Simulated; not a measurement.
Theory: DFT PBE, scalar-relativistic, plane waves, PAW. All cells share a 420 eV cutoff and Γ-centred k meshes spaced at most about 0.3 Å⁻¹ (about 0.25 or finer for metals, 2π included). No spin polarisation.

All energies are static (0 K, no zero-point motion).

Two forms of Li3Ta2O were relaxed alike.

A.

Space group R-3m:H (No. 166). a = 4.911 Å, b = 4.911 Å, c = 11.002 Å, α = 90.00°, β = 90.00°, γ = 120.00°
```csv
atom,site,symmetry,x,y,z
Li,9e,.2/m,0.1667,0.3333,0.3333
Ta,6c,3m,0.3333,0.6667,0.7867
O,3b,-3m,0.3333,0.6667,0.1667
```

B.

Space group P-4m2 (No. 115). a = 2.779 Å, b = 2.779 Å, c = 10.798 Å, α = 90.00°, β = 90.00°, γ = 90.00°
```csv
atom,site,symmetry,x,y,z
Li,1b,-4m2,0.5000,0.5000,0.0000
Li,2g,2mm.,0.0000,0.5000,0.3995
Ta,2g,2mm.,0.0000,0.5000,0.8065
O,1a,-4m2,0.0000,0.0000,0.0000
```

Question: Which form is favoured at zero pressure, and by what margin per atom?

Answer: B is lower, by 277 meV/atom. A has space group R-3m (No. 166), 12.8 Å³/atom and no gap on its mesh; B has space group P-4m2 (No. 115), 13.9 Å³/atom and no gap. Counting Li or Ta atoms around O (for each partner element, those within 1.25 times its shortest distance or 1.15 times the sum of covalent radii, where it is the nearest in units of that sum or under 1.3; the shortest distance is added where it exceeds 1.18 times the sum of covalent radii), A has O 12 from 2.3 Å and B has O 8. The lower one is the more open, so pressure narrows the difference. In A, Li is surrounded by 2 O at 2.32 Å, 4 Li at 2.46 Å and 6 Ta at 2.74–2.79 Å; Ta is surrounded by 1 Ta at 2.64 Å, 9 Li at 2.74–2.79 Å, 3 O at 2.88 Å and 3 Ta at 3.02 Å; O has 6 Li at 2.32 Å and 6 Ta at 2.88 Å. In B, Li on a site of symmetry -4m2 has 4 O at 1.97 Å, 4 Ta at 2.51 Å and 4 Li at 2.78 Å; Ta is surrounded by 2 Li at 2.51 Å, 2 O at 2.51 Å, 4 Ta at 2.78 Å and 4 Li at 2.97 Å; O is surrounded by 4 Li at 1.97 Å and 4 Ta at 2.51 Å; 1 more site not described. Both come from invented guesses. The lowest form computed isn't among them: it has space group P-3m1 (No. 164), 15.1 Å³/atom and lies 201 meV/atom below the best shown.

Spin–orbit coupling, which can matter for Ta, is left out. A magnetic state wasn't ruled out in cells without spin, among them R-3m, P-4m2. Cells relaxed within their symmetry can be saddle points. Some types were kept out of the candidates beforehand, so the set may lack a known form.
